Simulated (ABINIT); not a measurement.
Here is an ABINIT 10.8.3 (patched build) calculation.

run.abi

```
# Pseudopotentials
pp_dirpath "./"
pseudos "Mo.upf, C.upf"

# Structure
acell 5.1303066304 5.1303066304 5.1303047023 Angstrom
rprim
     0.2914816029     0.1682862375     0.9416571656
    -0.2914816029     0.1682862375     0.9416571656
     0.0000000000    -0.3365726015     0.9416575195
ntypat 2
znucl 42 6
natom 3
typat 1 1 2
xcart
     0.0000000000     0.0000000000    10.8897277986
     0.0000000000     0.0000000000     3.6032422014
     0.0000000000     0.0000000000     0.0000000000 Angstrom

# Plane-wave basis
ecut 37.0

# k points
kptopt 1
ngkpt 8 8 8
nshiftk 1
shiftk 0.0 0.0 0.0

# Exchange and correlation
ixc -116133

# Bands and occupations
nband 20
occopt 3
tsmear 0.05 eV

# SCF cycle
nstep 100
tolvrs 1.0e-10

# Output
iomode 3
prtwf 0
prteig 0
prtebands 0
prtden 1
prtvha 1
prtvclmb 1
prtpot 1
prtelf 1
```

Potentials or basis: PseudoDojo NC SR PBEsol v0.4.1 standard.

The run is started by

```sh
$ abinit run.abi > log 2>&1
```

(1) Estimate the pressure.

(2) Predict the band gap on the k mesh.

## Answers

(1) -7.7 GPa.

(2) none (metal or under the smearing width).

Timing: the PBEsol single point behind this (3 atoms in its input) took 2.9 min of wall time on one thread of Intel Xeon 6975P-C (Granite Rapids). The host was shared with other jobs, which can slow a run.
